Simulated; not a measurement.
## 4 guesses for Mg3Zn2O and where they end

All numbers below come from DFT PBE, scalar-relativistic, plane waves, PAW. All cells share a 420 eV cutoff and Γ-centred k meshes spaced at most about 0.3 Å⁻¹ (about 0.25 or finer for metals, 2π included). Collinear spin in cells that started with moments and kept them past the coarse steps, no spin elsewhere.

Each guess was relaxed in cell and atoms at zero pressure, within the symmetry of its start. All energies are static (0 K, no zero-point motion). Coordination counts Mg or Zn atoms around O (for each partner element, those within 1.25 times its shortest distance or 1.15 times the sum of covalent radii, where it is the nearest in units of that sum or under 1.3).

| guess | made from | start group | V start (Å³/atom) | end group | V end (Å³/atom) | coordination at the end | gap on mesh (eV) | largest moment (μB) | E over the lowest end (meV/atom) |
| --- | --- | --- | --- | --- | --- | --- | --- | --- | --- |
| 1 | CeGa2Cu3 type | Cmmm | 13.6 | Cmmm | 20.9 | O 2 | 0 | - | 212 |
| 2 | Y2GeRh3 type | R-3m | 14.7 | R-3m | 15.9 | O 6 | 0 | - | 35 |
| 3 | SmB2Rh3 type | P6/mmm | 14.1 | ? | ? | ? | ? | ? | ? |
| 4 | Ta2Co3Ge type | P6_3/mmc | 13.7 | P6_3/mmc | 16.7 | O 6 | 0 | - | 0 |

Guess 3 as it starts:

```cif
data_structure
_symmetry_space_group_name_H-M 'P 1'
_symmetry_Int_Tables_number 1
_cell_length_a 5.5527
_cell_length_b 5.5527
_cell_length_c 3.1775
_cell_angle_alpha 90.000
_cell_angle_beta 90.000
_cell_angle_gamma 120.000
_cell_volume 84.85
loop_
_atom_site_label
_atom_site_type_symbol
_atom_site_fract_x
_atom_site_fract_y
_atom_site_fract_z
_atom_site_occupancy
Mg1 Mg 0.50000 0.00000 0.50000 1
Mg2 Mg 0.50000 0.50000 0.50000 1
Mg3 Mg 0.00000 0.50000 0.50000 1
Zn1 Zn 0.33333 0.66667 0.00000 1
Zn2 Zn 0.66667 0.33333 0.00000 1
O1 O 0.00000 0.00000 0.00000 1
```

Problem. Fill in the missing row: what does this guess relax into, and where does it rank?

Solution. It ends in space group P6/mmm (No. 191), with a = 5.678 Å, c = 4.408 Å, 20.5 Å³/atom and no gap, with moments up to 0.3 μB. It lies 1.00 eV/atom over the lowest end, above guess 1 and so the highest of the set. The shortest distance is 2.75 Å (Mg–Zn) in this end and 2.21 Å (Mg–O) in the lowest (guess 4).

```
Mg Zn O
1.0
     5.67844    0.00000    0.00000
    -2.83922    4.91767    0.00000
     0.00000    0.00000    4.40810
Mg Zn O
3 2 1
Direct
  0.50000 0.00000 0.50000
  0.50000 0.50000 0.50000
  0.00000 0.50000 0.50000
  0.33333 0.66667 0.00000
  0.66667 0.33333 0.00000
  0.00000 0.00000 0.00000
```

The zero of energy is the elements' standard structures at the same level (O₂ as a molecule); no fitted shifts are applied.

Problem. Is the lowest end bound against the elements?

Solution. Yes: its formation energy is −0.62 eV/atom. Whether it is stable depends on the other phases of the system, which aren't compared here.

The magnetic state reached may not be the lowest. Cells relaxed within their symmetry can be saddle points. A lower structure may well exist outside this small set. Some candidate types were left out of the draw beforehand, so a known form may be missing.

The ranking follows how well oxygen is bonded. The two ends with six metal neighbours around O lie lowest, the twofold one is clearly higher, and guess 3 is highest because its oxygen sits in an oversized cage, with every metal atom far beyond the 2.21 Å Mg–O contact of guess 4. All its atoms occupy fixed special positions, so only the cell could adjust, and Mg could not move towards O without also compressing the metal framework. Its small moment probably reflects an incompletely filled O 2p shell. Density alone does not give the order, since guess 2 is more compact than guess 4.

The missing gap fits the composition: oxygen can take up only part of the Mg valence electrons, and the rest stay in Mg–Zn metallic states. The negative formation energy therefore mostly reflects Mg–O bonding, which rock-salt MgO provides more fully. This suggests that even guess 4 would tend to separate into MgO and Mg–Zn alloy, with Zn left unoxidised.

Run times: 4 of the runs behind this (PBE cell relaxation; inputs of 6 to 12 atoms) took 4.5 to 12 min of wall time each, on one thread of Intel Xeon at 2.5 GHz (Skylake/Cascade Lake). Launch command: `dft run input.yaml --threads 1 --pin off --max-ram 2560MiB --backend cpu --events-out ev --progress --plain --runs-dir out`. The hosts were shared with other jobs. The program was a development build.
